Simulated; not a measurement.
Level of theory: DFT PBE, scalar-relativistic, plane waves, PAW. All cells share a 420 eV cutoff and Γ-centred k meshes spaced at most about 0.3 Å⁻¹ (about 0.25 or finer for metals, 2π included). No spin polarisation.

All energies are static (0 K, no zero-point motion).

Two forms of TaGe3Pt2 were relaxed alike.

A.

Space group P-4m2 (No. 115). a = 3.719 Å, b = 3.719 Å, c = 7.413 Å, α = 90.00°, β = 90.00°, γ = 90.00°
```tsv
atom	site	symmetry	x	y	z
Ta	1a	-4m2	0.0000	0.0000	0.0000
Ge	2g	2mm.	0.0000	0.5000	0.3518
Ge	1b	-4m2	0.5000	0.5000	0.0000
Pt	2g	2mm.	0.0000	0.5000	0.7012
```

B.

Space group Pn-3m:1 (No. 224). a = 6.094 Å, b = 6.094 Å, c = 6.094 Å, α = 90.00°, β = 90.00°, γ = 90.00°
| atom | site | symmetry | x | y | z |
| --- | --- | --- | --- | --- | --- |
| Ta | 2a | -43m | 0.5000 | 0.5000 | 0.5000 |
| Ge | 6d | -42.m | 0.0000 | 0.5000 | 0.0000 |
| Pt | 4b | .-3m | 0.7500 | 0.7500 | 0.2500 |

Task: Which form is favoured at zero pressure, and by what margin per atom?

Result: B is lower, by 73 meV/atom. A has space group P-4m2 (No. 115), 17.1 Å³/atom and no gap on its mesh; B has space group Pn-3m (No. 224), 18.9 Å³/atom and no gap. Counting Ge atoms around Pt and Ta (those within 1.25 times the shortest such distance or 1.15 times the sum of covalent radii; a plus sign parts nearer from farther groups), A has Ta 4+4, Pt 7 and B has Ta 6, Pt 6. The lower one is the more open, so pressure narrows the difference. In A, Ta is surrounded by 4 Ge at 2.63 Å, 4 Pt at 2.89 Å and 4 Ge at 3.20 Å; Ge on a site of symmetry 2mm has 5 Pt at 2.59–2.66 Å, 2 Ge at 3.20 Å and 2 Ta at 3.20 Å; Pt has 5 Ge at 2.59–2.66 Å, 2 Ge at 2.89 Å and 2 Ta at 2.89 Å; 1 more site not described. In B, Ta has 4 Pt at 2.64 Å and 6 Ge at 3.05 Å; around Ge lie 4 Pt at 2.64 Å, 2 Ta at 3.05 Å and 4 Ge at 3.05 Å; Pt is surrounded by 2 Ta at 2.64 Å and 6 Ge at 2.64 Å. Both come from invented guesses. The lowest form computed isn't among them: it has space group P-4m2 (No. 115), 19.0 Å³/atom and lies 69 meV/atom below the best shown.

Spin–orbit coupling, which can matter for Pt and Ta, is left out. Cells relaxed within their symmetry can be saddle points. Some candidate types were left out of the draw beforehand, so a known form may be missing.
